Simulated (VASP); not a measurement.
# Sn3Ge13 (Cm) in VASP: further runs, part 2 of 2

VASP 6.6.1. Earlier steps stand in the parts before.

**3. Band structure, PBEsol, spin-orbit coupling, no magnetisation**

INCAR

```
SYSTEM = Sn3Ge13
ALGO = Fast
EDIFF = 1E-6
ENCUT = 520
GGA = PS
GGA_COMPAT = .FALSE.
ISIF = 2
ISMEAR = 0
KPAR = 8
LASPH = .TRUE.
LCHARG = .FALSE.
LORBIT = 11
LREAL = .FALSE.
LSORBIT = .TRUE.
LWAVE = .FALSE.
MAGMOM = 0 0 0 0 0 0 0 0 0 0 0 0 0 0 0 0 0 0 0 0 0 0 0 0 0 0 0 0 0 0 0 0 0 0 0 0 0 0 0 0 0 0 0 0 0 0 0 0
NBANDS = 252
NELM = 80
PREC = Accurate
SIGMA = 0.03
```

KPOINTS

```
k-points
0
G
  4 4 4
  0 0 0
```

POSCAR

```
Sn3Ge13                                 
1.0
    0.0026384065      5.8444952625     -5.8543062417
    5.8471336689      5.8471336689      0.0000000000
    5.8510483701     -0.0039147013     -5.8608474945
  Sn              Ge            
     3    13
Direct
     0.4999329636202001    0.9995085392922000    0.5010499577953930
     0.4868112964724239    0.5040190662021776    0.5051505711232280
     0.8888190462954282    0.3706841132567668    0.3698127271910312
     0.0039561372466129    0.9866842060168372    0.5046242621766798
     0.0039561372466129    0.5047353945598773    0.5046242621766798
     0.4990000650457856    0.9999456079239372    0.0000983095911319
     0.4990000650457856    0.5009560174391453    0.0000983095911319
     0.0011271406207315    0.9993304542335069    0.0002119509122548
     0.0043064481468605    0.5043767141865942    0.9869401234799510
     0.3660952478481891    0.3840439636902265    0.3651137936090146
     0.3660952478481891    0.8847469948525697    0.3651137936090146
     0.8886456916248856    0.8706503060408115    0.3700536962934986
     0.3701248415137688    0.3706734630812373    0.8885282323237567
     0.3701778702876882    0.8707528216967308    0.8883164863188502
     0.8759759005684260    0.3748888006349727    0.8751317619041920
     0.8759759005684260    0.8740035368924093    0.8751317619041920
```

KPOINTS_OPT

```
explicit points
6
Reciprocal
 0.0000000000  0.0000000000  0.0000000000 1
 0.3750000000  0.3750000000  0.7500000000 1
 0.5000000000  0.5000000000  0.5000000000 1
 0.6250000000  0.2500000000  0.6250000000 1
 0.5000000000  0.2500000000  0.7500000000 1
 0.5000000000  0.0000000000  0.5000000000 1
```

Potentials or basis: VASP PAW PBE potentials, release 64 (Sn_d, Ge_d).

Launch:

```
$ cat potpaw_PBE.64/Sn_d/POTCAR potpaw_PBE.64/Ge_d/POTCAR > POTCAR
$ mpirun -np 8 vasp_ncl > vasp.out
```

OUTCAR:

```text
SYSTEM = Sn3Ge13
   EDIFF = 1E-6
   ENCUT = 520
   GGA = PS
   ISIF = 2
   ISMEAR = 0
   LASPH = .TRUE.
   LORBIT = 11
   LREAL = .FALSE.
   LSORBIT = .TRUE.
   NELM = 80
   PREC = Accurate

 ion  position               nearest neighbor table
   1  0.500  1.000  0.501-  11 2.60  10 2.60  14 2.62  12 2.62
   2  0.487  0.504  0.505-  10 2.57  11 2.57  13 2.59   3 2.71
   3  0.889  0.371  0.370-   9 2.59   5 2.60   4 2.60   2 2.71
   4  0.004  0.987  0.505-  11 2.45  12 2.47  16 2.51   3 2.60
   5  0.004  0.505  0.505-  10 2.45  12 2.47  15 2.51   3 2.60
   6  0.499  1.000  0.000-  11 2.47  14 2.50  13 2.51  16 2.55
[... 8 lines left out ...]
  15  0.876  0.375  0.875-   9 2.50   5 2.51   8 2.54   7 2.55
  16  0.876  0.874  0.875-   9 2.50   4 2.51   8 2.54   6 2.55

  LATTYP: Found a base centered monoclinic cell.
 ALAT       =    14.3299054197
 B/A-ratio  =     0.5770516618
 C/A-ratio  =     0.5771777994
 COS(beta)  =    -0.5758845099

  Lattice vectors:

 A1 = (  -5.8444952624,  -0.0026384064,  -5.8543062417)
 A2 = (   0.0026384065,   5.8444952625,  -5.8543062417)
 A3 = (   5.8484099636,  -5.8484099638,  -0.0065412528)

Analysis of symmetry for initial positions (statically):
=====================================================================
 Subroutine PRICEL returns:
 Original cell was already a primitive cell.

 Routine SETGRP: Setting up the symmetry group for a
 base centered monoclinic supercell.

 Subroutine GETGRP returns: Found  2 space group operations
[... 164 lines left out ...]
   NFREE  =      0    steps in history (QN), initial steepest desc. (CG)
   ISIF   =      2    stress and relaxation
   ISYM   =      2    0-nonsym 1-usesym 2-fastsym
   POTIM  = 0.5000    time-step for ionic-motion
   TEBEG  =    0.0;   TEEND  =   0.0 temperature during run
   PSTRESS=    0.0 pullay stress
   NELECT =     224.0000    total number of electrons
   NUPDOWN=      -1.0000    fix difference up-down
   EMIN   =  10.00;   EMAX   =-10.00  energy-range for DOS
   EFERMI =   0.00;   METHOD = LEGACY
   ISMEAR =     0;   SIGMA  =   0.03  broadening in eV -4-tet -1-fermi 0-gaus
   EFERMI_NEDOS =   21; number of points for ismear=-14 and -15
   IALGO  =     68    algorithm
   IMIX   =      4    mixing-type and parameters
     AMIX     =   0.40;   BMIX     =  1.00
     AMIX_MAG =   1.60;   BMIX_MAG =  1.00
  volume/ion in A,a.u.               =      25.04       168.97
  Fermi-wavevector in a.u.,A,eV,Ry     =   1.348698  2.548669 24.748804  1.818986
  Thomas-Fermi vector in A             =   2.476345
   LORBIT       =     11    0 simple, 1 ext, 2 COOP (PROOUT), +10 PAW based schemes
   GGA     = PS    functional components
   LHFCALC =     F    Hartree Fock is set to
   AEXX    =    0.0000 exact exchange contribution
   IVDW    =     0    specifies the selected vdW correction
   LEPSILON=     F    determine dielectric tensor
   LRPA    =     F    only Hartree local field effects (RPA)
 RMM-DIIS sequential band-by-band and
 Gauss-broadening in eV      SIGMA  =   0.03
  energy-cutoff  :      520.00
  volume of cell :      400.62
 maximum number of plane-waves:     21708
 NGX is ok and might be reduce to    64
   NGX = 31   NGY = 31   NGZ = 31

 number of electron     223.9999961 magnetization      -0.0000004     -0.0000004      0.0000000

 number of electron     223.9999961 magnetization       0.0000007      0.0000007      0.0000000

 Free energy of the ion-electron system (eV)
  ---------------------------------------------------
  ext. energy  EPLUGINS =         0.00000000
  ---------------------------------------------------
  free energy    TOTEN  =       -76.32780643 eV

  energy without entropy =      -76.32613203  energy(sigma->0) =      -76.32696923

 E-fermi :   4.8560     XC(G=0):  -9.8281

 val. band max:        4.8441635864   @ k =  -0.0000   0.2500   0.0000
 cond. band min:       4.8768573803   @ k =   0.0000   0.0000   0.5000
 fundamental gap:      0.0326937938
 Fermi energy:         4.8559998029

 k-point     1 :       0.0000    0.0000    0.0000
  band No.  band energies     occupation
      1     -20.2162      1.00000
      2     -20.2162      1.00000
      3     -20.2083      1.00000
      4     -20.2083      1.00000
      5     -20.2039      1.00000
      6     -20.2039      1.00000
[... 5540 lines left out ...]
     50     -19.9188      1.00000
     51     -19.9173      1.00000
```

stdout:

```text
POSCAR found type information on POSCAR SnGe
 POSCAR found :  2 types and      16 ions
 scaLAPACK will be used
 -----------------------------------------------------------------------------
|                                                                             |
[... 37 lines left out ...]
 num prob  num prob  num prob  num prob  num prob  num prob  num prob RMM:  26    -0.763278048021E+02   -0.14069E-05   -0.14431E-05 15737   0.340E-03    0.202E-03
 num prob  num prob  num prob  num prob  num prob  num prob  num prob  num prob RMM:  27    -0.763278058204E+02   -0.10182E-05   -0.10194E-05 13281   0.296E-03    0.228E-03
 num prob  num prob  num prob  num prob  num prob  num prob  num prob RMM:  28    -0.763278064348E+02   -0.61448E-06   -0.63119E-06 12116   0.261E-03
 Start KPOINTS_OPT (optional k-point list driver)
k-point batch [1-6\6]
```

It took 61 min on 8 MPI ranks of Intel Xeon 6975P-C (Granite Rapids), shared host; peak memory 8.1 GiB.

Results:

```
Free energy                                           : -76.3278 eV
Pressure                                              : -0.1 GPa
Largest force                                         : 0.035 eV/Å
Valence electrons inside the program's atomic spheres : Sn 12.42, 12.47, 12.46; Ge 12.38, 12.34, 12.32, 12.37, 12.41, 12.36
```

Forces in eV/Å, atoms in the order of the input:
```
Sn  -0.002  0.002  0.006
Sn  -0.003  0.003  0.005
Sn   0.006 -0.006 -0.001
Ge  -0.007  0.006 -0.001
Ge  -0.006  0.007 -0.001
Ge  -0.022  0.018  0.021
Ge  -0.018  0.022  0.021
Ge  -0.021  0.021  0.012
Ge  -0.020  0.020  0.009
Ge   0.005 -0.008 -0.001
Ge   0.008 -0.005 -0.001
Ge   0.007 -0.007  0.000
Ge   0.021 -0.021 -0.013
Ge   0.014 -0.014 -0.013
Ge   0.020 -0.019 -0.022
Ge   0.019 -0.020 -0.022
```

Caveat: the PAW data sets were made with another functional, which shifts forces and pressure a little.

**4. Band structure, r2SCAN**

INCAR

```
SYSTEM = Sn3Ge13
ALGO = Normal
EDIFF = 1E-6
ENCUT = 520
ISIF = 2
ISMEAR = 0
KPAR = 8
LASPH = .TRUE.
LCHARG = .FALSE.
LMIXTAU = .TRUE.
LREAL = .FALSE.
LWAVE = .FALSE.
METAGGA = R2SCAN
NBANDS = 126
NELM = 80
PREC = Accurate
SIGMA = 0.03
```

KPOINTS

```
k-points
0
G
  6 6 6
  0 0 0
```

POSCAR is that of step 3.

KPOINTS_OPT is that of step 3.

Launch:

```
$ cat potpaw_PBE.64/Sn_d/POTCAR potpaw_PBE.64/Ge_d/POTCAR > POTCAR
$ mpirun -np 8 vasp_std > vasp.out
```

Run time: 35 min. Hardware: 8 MPI ranks of Intel Xeon 6975P-C (Granite Rapids), shared host; peak memory 3.8 GiB.

Results (log left out):

```yaml
Free_energy: -253.6948 eV
Pressure: 0.2 GPa
Largest_force: 0.079 eV/Å
Band_gap_on_the_k_mesh: 0.03 eV, direct
Band_gap_along_the_path: 0.04 eV, direct
```

Forces in eV/Å, atoms in the order of the input:
```
Sn  -0.021  0.021  0.055
Sn  -0.036  0.036  0.034
Sn   0.043 -0.043  0.002
Ge  -0.035  0.066  0.026
Ge  -0.066  0.035  0.026
Ge   0.038 -0.027 -0.013
Ge   0.027 -0.038 -0.013
Ge   0.004 -0.004 -0.037
Ge   0.013 -0.013 -0.053
Ge   0.050 -0.011 -0.042
Ge   0.011 -0.050 -0.042
Ge   0.037 -0.037 -0.035
Ge  -0.020  0.020  0.045
Ge  -0.018  0.018  0.015
Ge   0.002  0.030  0.015
Ge  -0.030 -0.002  0.015
```

Levels at points of the mesh, in eV from the valence-band top:
```
           k point  band 109  band 110  band 111  band 112  band 113  band 114  band 115  band 116
(0.00, 0.00, 0.00)     -1.07     -0.60     -0.10      0.00      0.04      0.11      0.12      0.42
(0.50, 0.00, 0.00)     -1.04     -1.02     -0.76     -0.63      0.40      0.75      1.35      1.41
(0.00, 0.50, 0.00)     -0.98     -0.96     -0.75     -0.63      0.41      0.63      1.40      1.41
(0.50, 0.50, 0.00)     -1.62     -1.54     -1.35     -1.20      1.05      1.12      1.77      1.92
(0.00, 0.00, 0.50)     -1.19     -1.19     -0.55     -0.54      0.13      1.09      1.24      1.24
(0.50, 0.00, 0.50)     -1.78     -1.57     -1.18     -1.14      1.03      1.14      1.59      1.85
```

Caveat: the PAW data sets were made with another functional, which shifts forces and pressure a little; spin-orbit coupling is left out, which moves the levels of the heavy elements. r2SCAN opens gaps a little over a GGA but as a rule still falls short of measured ones.

**5. Overview**

| level | spin | k mesh | pressure (GPa) | largest force (eV/Å) |
| --- | --- | --- | --- | --- |
| PBEsol | off | 6 × 6 × 6 | 0.0 | 0.01 |
| PBEsol | SOC, no magnetisation | 4 × 4 × 4 | -0.1 | 0.03 |
| r2SCAN | off | 6 × 6 × 6 | 0.2 | 0.08 |

Alike in all rows: task band structure; potentials or basis VASP PAW PBE potentials, release 64 (Sn_d, Ge_d); cell as given; cutoff (eV) 520; smearing gaussian 0.03 eV.

Caveats: the PAW data sets were made with another functional, which shifts forces and pressure a little; spin-orbit coupling is left out, which moves the levels of the heavy elements (some runs).

Absolute energies hang on the potentials; compare differences alone.
